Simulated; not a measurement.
# Polymorphs of SiSn₄

All numbers below come from an electronic-structure code, DFT PBE, scalar-relativistic, plane waves, PAW. All cells share a 420 eV cutoff and Γ-centred k meshes spaced at most about 0.3 Å⁻¹ (about 0.25 or finer for metals, 2π included). No spin polarisation.

The zero of energy is the elements' standard structures at the same level; no fitted shifts are applied. The references include grey tin.

All energies are static (0 K, no zero-point motion). The comparison covers the computed candidates alone. For metals, differences of a few meV/atom aren't resolved.

Invented guesses were relaxed alike, and ends that match in structure were merged. ΔE counts from the first row. Coordination counts Sn atoms around Si (those within 1.25 times the shortest such distance or 1.15 times the sum of covalent radii; the shortest distance is added where it is long for a bond). The ends were matched against large subsets of the Crystallography Open Database and the Materials Project, so a missing match doesn't prove that a structure is unreported.

| # | reached from | type and space group | atoms | Å³/atom | coordination | ΔE (meV/atom) | gap on mesh (eV) | in databases |
| --- | --- | --- | --- | --- | --- | --- | --- | --- |
| 1 | Si and Sn ordered on fcc sites, changed on relaxing | I4/mmm (No. 139) | 5 | 26.2 | Si 8 | 0 | 0.00 | no match |
| 2 | a relaxed cell, shaken at random and relaxed again | P2/m (No. 10) | 5 | 26.5 | Si 6 | 4 | 0.00 | no match |
| 3 | FeCl4 type (Cmmm) | Cmmm (No. 65) | 5 | 27.1 | Si 6 | 31 | 0.00 | no match |
| 4 | Si and Sn ordered on fcc sites | R-3m (No. 166) | 5 | 25.9 | Si 6 from 3.0 Å | 65 | 0.00 | no match |
| 5 | Si and Sn ordered on hcp sites | P-3m1 (No. 164) | 10 | 25.5 | Si 6 from 3.0 Å | 67 | 0.00 | no match |
| 6 | Hg4Pt type (Im-3m) | Im-3m (No. 229) | 5 | 28.8 | Si 8 | 105 | 0.00 | no match |
| 7 | random cell | R-3m (No. 166) | 5 | 34.1 | Si 6 from 3.1 Å | 389 | 0.00 | no match |
| 8 | random cell | F-43m (No. 216) | 5 | 32.7 | Si 12 from 3.6 Å | 420 | 0.00 | no match |
| 9 | random cell | P6/mmm (No. 191) | 5 | 37.1 | Si 2 | 561 | 0.00 | no match |

The first two are tied within the noise. The first: Space group I4/mmm (No. 139), tetragonal, a = 8.333 Å, c = 3.779 Å. Around Si lie 8 Sn at 2.93 Å; around Sn lie 2 Si at 2.93 Å, 6 Sn at 3.17–3.32 Å and 3 Sn at 3.78–3.86 Å. Its energy over the elements is +0.18 eV/atom. It can't be a ground state, since the elements alone are lower. An observed structure of this formula, if there is one, may be missing.

```xyz
5
Lattice="-4.1665 4.1665 1.8895 4.1665 -4.1665 1.8895 4.1665 4.1665 -1.8895" Properties=species:S:1:pos:R:3 pbc="T T T"
Si    0.0000    0.0000    1.8895
Sn    6.0948    0.0000    0.0000
Sn    2.2382    0.0000    0.0000
Sn    0.0000    6.0948    0.0000
Sn    0.0000    2.2382    0.0000
```

The second: Space group P2/m (No. 10), monoclinic, a = 5.557 Å, b = 3.886 Å, c = 6.160 Å, β = 93.9°. Si is surrounded by 6 Sn at 2.76–2.79 Å; around Sn on its first site lie 1 Si at 2.76 Å and 6 Sn at 3.12–3.35 Å; around Sn on its second site lie 2 Si at 2.79 Å and 5 Sn at 3.27–3.35 Å. Counting Sn atoms around Si, the first has Si 8 and the second has Si 6. Shaken at random and relaxed again, row 1 came back. Shaken at random and relaxed again, row 3 falls into row 2, 27 meV/atom lower, so it is a saddle point or a shallow minimum. Cells without such a test can be saddle points.

```cif
data_structure
_symmetry_space_group_name_H-M 'P2/m'
_symmetry_Int_Tables_number 10
_cell_length_a 5.5566
_cell_length_b 3.8858
_cell_length_c 6.1596
_cell_angle_alpha 90.000
_cell_angle_beta 93.856
_cell_angle_gamma 90.000
_cell_volume 132.70
loop_
_atom_site_label
_atom_site_type_symbol
_atom_site_symmetry_multiplicity
_atom_site_Wyckoff_symbol
_atom_site_fract_x
_atom_site_fract_y
_atom_site_fract_z
_atom_site_occupancy
Si1 Si 1 h 0.50000 0.50000 0.50000 1
Sn1 Sn 2 n 0.75146 0.50000 0.12871 1
Sn2 Sn 2 m 0.19370 0.00000 0.30906 1
```

The positive formation energy of the best candidate fits the known behaviour of Si and Sn, which form a simple eutectic and no stable intermediate compound. The two are isovalent and close in electronegativity, so mixing brings little ionic gain to offset the loss of strong Si–Si bonds and the size mismatch.

The most open cells lie far above the rest, but density alone doesn't set the order: rows 4 and 5 are the densest, yet lie above the first three. There Si sits on close-packed sites sized for Sn, with neighbours only from 3.0 Å, whereas row 2 draws them in to 2.76–2.79 Å. Even these contacts are long for Si–Sn single bonds, which suggests delocalised, electron-deficient bonding, in keeping with the absence of a gap.

No candidate has Si in the tetrahedral surroundings that both elements adopt in the diamond structure. An ordered diamond-type alloy would keep the sp³ bonds and could well lie lower; whether it would have a gap at this composition is left open here, since grey tin itself is a zero-gap semimetal.
